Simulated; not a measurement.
All numbers below come from DFT PBE, scalar-relativistic, plane waves, PAW. All cells share a 420 eV cutoff and Γ-centred k meshes spaced about 0.3 Å⁻¹ or finer (0.25 for metals, 2π included). No spin polarisation in the final relaxations.

Temperature and zero-point effects are left out. All come from trial cells, and lower structures may exist.

Question: Which of these relaxed structures of YAl₂N₃ is the lowest in energy?
A.

```
Y Al N
1.0
    -1.64900    5.06021    2.30210
     1.64900   -5.06021    2.30210
     1.64900    5.06021   -2.30210
Y Al N
1 2 3
Direct
  0.99625 0.99625 0.00000
  0.32404 0.99703 0.32701
  0.67002 0.99703 0.67299
  0.32109 0.82109 0.50000
  0.53077 0.71930 0.81147
  0.90783 0.71930 0.18853
```

B.

```
Y Al N
1.0
     5.09237   -2.89022    0.00000
     5.09237    2.89022    0.00000
     0.00000    0.00000    5.15456
Y Al N
2 4 6
Direct
  0.30774 0.69226 0.97026
  0.69226 0.30774 0.47026
  0.65945 0.98997 0.99497
  0.01003 0.34055 0.99497
  0.98997 0.65945 0.49497
  0.34055 0.01003 0.49497
  0.66833 0.94550 0.36083
  0.05450 0.33167 0.36083
  0.70892 0.29108 0.93814
  0.94550 0.66833 0.86083
  0.33167 0.05450 0.86083
  0.29108 0.70892 0.43814
```

Answer: B. It has Y and Al ordered on wurtzite sites, space group Cmc2_1 (No. 36); the next, A, with Y and Al ordered on zinc blende sites, space group Imm2 (No. 44), lies 124 meV/atom higher. Counting N atoms around Al and Y (those within 1.25 times the shortest such distance or 1.15 times the sum of covalent radii, 1.27 where that leaves under three; a plus sign parts nearer from farther groups), the lowest has Y 4+1, Al 4 and the next has Y 4, Al 4.

With atoms moved at random, Cmc2_1 came back. Without a clear test, and held by symmetry: Imm2.

Some structure types and database cells were kept out of the candidates from the start, so a known form may be missing.

Timing: 4 of the runs behind this (PBE cell relaxation; inputs of 6 to 12 atoms) took 23 s to 3.5 min of wall time each, on one thread of Arm Neoverse V2. Launch command: `dft run input.yaml --threads 1 --pin off --max-ram 2560MiB --backend cpu --events-out ev --progress --plain --runs-dir out`. The hosts were shared, so the times are rough. The program was a development build.
